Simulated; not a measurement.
Relaxing palladium (diamond)

These are results of DFT, PBE, plane waves (420 eV) with PAW, scalar-relativistic, not measurements.

k-point mesh 10×10×10, Fermi-Dirac smearing 0.1 eV, no spin polarisation. Cell and atoms relax.

Starting structure:

```
Pd
1.0
     0.00000    2.70823    2.70823
     2.70823    0.00000    2.70823
     2.70823    2.70823    0.00000
Pd
2
Cartesian
  0.6771 0.6771 0.6771
  4.7394 4.7394 4.7394
```

The pressure at the start is 24.8 GPa. By how much does the volume change?

From 19.86 to 24.53 Å³ per atom, 23.5 %. The final cell has a = 5.811 Å.

How much energy does the relaxation gain?

288.6 meV per atom.

Path of the relaxation (the plane waves are chosen anew near the end, which can shift the energy a little):

| step | E − E(final) (meV/atom) | V (Å³/atom) | P (GPa) | max force (eV/Å) |
| --- | --- | --- | --- | --- |
| 0 | 288.64 | 19.863 | 24.79 | 0.000 |
| 1 | 26.59 | 22.912 | 5.40 | 0.000 |
| 2 | 5.20 | 23.934 | 1.57 | 0.000 |
| 3 | 2.98 | 24.381 | 0.15 | 0.000 |
| 4 | 2.98 | 24.429 | 0.00 | 0.000 |
| 5 | 0.10 | 24.429 | 0.29 | 0.000 |
| 6 | 0.03 | 24.526 | 0.03 | 0.000 |
| 7 | 0.00 | 24.526 | 0.03 | 0.000 |

Time and hardware: the PBE relaxation behind this (2 atoms in its input) took 20 s on one thread of Intel Xeon Platinum 8259CL (Skylake/Cascade Lake). Command: `dft run input.yaml --threads 1 --pin off --max-ram 3584MiB --backend cpu --events-out ev --progress --plain --runs-dir out`. The host was shared with other jobs. The program was a development build.
